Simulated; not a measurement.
Notes on WCl₆

```yaml
crystal:
  lattice:
    - [3.19634, 5.38430, -0.03906]
    - [-3.17574, 5.37240, 0.13431]
    - [-3.34094, 1.83705, 5.74140]
  atoms:
    - { symbol: W, position: [0.99740, 0.98971, 0.00165] }
    - { symbol: Cl, position: [0.37149, 0.84061, 0.23773] }
    - { symbol: Cl, position: [0.77629, 0.14309, 0.23286] }
    - { symbol: Cl, position: [0.09067, 0.54107, 0.24653] }
    - { symbol: Cl, position: [0.62269, 0.15741, 0.76237] }
    - { symbol: Cl, position: [0.20637, 0.86296, 0.76126] }
    - { symbol: Cl, position: [0.90898, 0.46638, 0.75741] }
```

The numbers come from plane-wave PAW DFT: r2SCAN, no spin polarisation, 500 eV, 4×4×3 (shifted by 0, 0, 0.5 steps) k points, fermi-dirac occupations (width 0.1 eV). Nothing was relaxed.

(1) Where is the largest force?

(2) What does the stress say?

(3) What do density and ELF say about some of the short contacts?

(4) Which orbitals make up the band edges?

(5) What is the formation energy?

(6) Metal or insulator? Give the gap.

(7) Which element gives electrons and which takes them?

Origin: a strained cell with displaced atoms, so it need not be a known compound. Caveats: an odd or shifted mesh can miss the band edges, so this level's true gap may be smaller; no spin-orbit coupling, which can shift this gap by tenths of an eV; atoms or cell far from equilibrium.

Answers

(1) The largest is on W1: 1.89 eV/Å, components (-0.83, 1.50, -0.80). It makes 167° with the line to a nearest neighbour, Cl4 at 2.18 Å, pointing away from it.

(2) The pressure is 0.4 GPa (compression positive), so with the atoms held at these fractions the cell is close to zero pressure; the forces are large, so a full relaxation may end otherwise. The principal stresses -3.5, 1.5, 3.2 GPa differ, so its shape would change too.

(3) W–Cl at 2.18 Å: least valence density 0.94 e/Å³ and ELF 0.43 there. Both are smooth PAW fields, read partly inside the augmentation spheres.

(4) Within 0.7 eV of the edges, the states project mainly on Cl p (99 %) below the gap and on W d (59 %) and Cl p (38 %) above it.

(5) -1.03 eV an atom against the elements' usual phases (free molecules for gases, crystals otherwise, with no correction for O₂ or N₂), so it is bound against them; other compounds may still compete. Relaxing would lower it.

(6) The gap on the k mesh is 1.82 eV; the mesh may miss the band edges, so the true gap of this level can be smaller.

(7) Bader charges in e: W +2.51, Cl -0.46 to -0.36. In the mean W gives up most and Cl takes most.

Cost: the run behind this (7 atoms in its input) took 59 s (wall time) on 2 threads (processor not recorded). The program was a development build.
